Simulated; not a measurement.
Method: DFT PBE, scalar-relativistic, plane waves, PAW. All cells share a 420 eV cutoff and Γ-centred k meshes spaced about 0.3 Å⁻¹ or finer (0.25 for metals, 2π included). No spin polarisation. Cell and atoms relax within the symmetry of the start, first on a coarse mesh.

One candidate of a structure search for Al₂InN₃ was a cell proposed by chemical analogy (I-4m2), with a guessed size:

```cif
data_structure
_symmetry_space_group_name_H-M 'P 1'
_symmetry_Int_Tables_number 1
_cell_length_a 7.4847
_cell_length_b 7.4847
_cell_length_c 7.4847
_cell_angle_alpha 154.137
_cell_angle_beta 154.137
_cell_angle_gamma 36.901
_cell_volume 79.68
loop_
_atom_site_label
_atom_site_type_symbol
_atom_site_fract_x
_atom_site_fract_y
_atom_site_fract_z
_atom_site_occupancy
Al1 Al 0.66670 0.66670 0.00000 1
Al2 Al 0.33330 0.33330 0.00000 1
In1 In 0.00000 0.00000 0.00000 1
N1 N 0.41670 0.91670 0.50000 1
N2 N 0.08330 0.58330 0.50000 1
N3 N 0.75000 0.25000 0.50000 1
```

Problem. Where does the relaxation end?

Solution. It goes from I-4m2 at 13.3 Å³/atom to I-4m2 at 12.3 Å³/atom. Conventional cell: a = 3.256 Å, c = 13.875 Å. Al is surrounded by 4 N at 1.92–1.93 Å; around In lie 4 N at 2.15 Å; around N on a site of symmetry 2mm lie 2 Al at 1.92 Å and 2 In at 2.15 Å; around N on a site of symmetry -4m2 lie 4 Al at 1.93 Å.

```cif
data_structure
_symmetry_space_group_name_H-M 'P 1'
_symmetry_Int_Tables_number 1
_cell_length_a 7.3099
_cell_length_b 7.3099
_cell_length_c 7.3099
_cell_angle_alpha 154.260
_cell_angle_beta 154.260
_cell_angle_gamma 36.722
_cell_volume 73.57
loop_
_atom_site_label
_atom_site_type_symbol
_atom_site_fract_x
_atom_site_fract_y
_atom_site_fract_z
_atom_site_occupancy
Al1 Al 0.67484 0.67484 0.00000 1
Al2 Al 0.32516 0.32516 0.00000 1
In1 In 0.00000 0.00000 0.00000 1
N1 N 0.39857 0.89857 0.50000 1
N2 N 0.10143 0.60143 0.50000 1
N3 N 0.75000 0.25000 0.50000 1
```

Problem. Compare it with the best structure found for Al₂InN₃ at this level.

Solution. It lies 64 meV/atom above the lowest cell, which is no proven ground state. Space group Cmc2_1 (No. 36), orthorhombic, a = 9.834 Å, b = 5.655 Å, c = 5.250 Å. Around Al lie 4 N at 1.90–1.92 Å; In is surrounded by 4 N at 2.18–2.20 Å; N on a site of symmetry 1 is surrounded by 3 Al at 1.90–1.92 Å and 1 In at 2.18 Å; around N on a site of symmetry m lie 2 Al at 1.91 Å and 2 In at 2.19–2.20 Å. Counting N atoms around Al and In (those within 1.25 times the shortest such distance or 1.15 times the sum of covalent radii), the guess's end and the lowest cell both have Al 4, In 4. The lowest cell has 12.2 Å³/atom and a gap of 2.16 eV on its mesh, against a gap of 1.64 eV for the guess's end.

Kohn–Sham gaps at this level usually fall short of measured ones. The guess's end is held by its symmetry and can be a saddle point. Some candidate types were left out of the draw beforehand, so a known form may be missing.

Run times: 3 of the runs behind this (PBE cell relaxation; inputs of 6 to 12 atoms) took 31 s to 2.9 min of wall time each, on one thread of Intel Xeon at 2.5 GHz (Skylake/Cascade Lake). Launch command: `dft run input.yaml --threads 1 --pin off --max-ram 2560MiB --backend cpu --events-out ev --progress --plain --runs-dir out`. The hosts were shared, and the program was a development build.
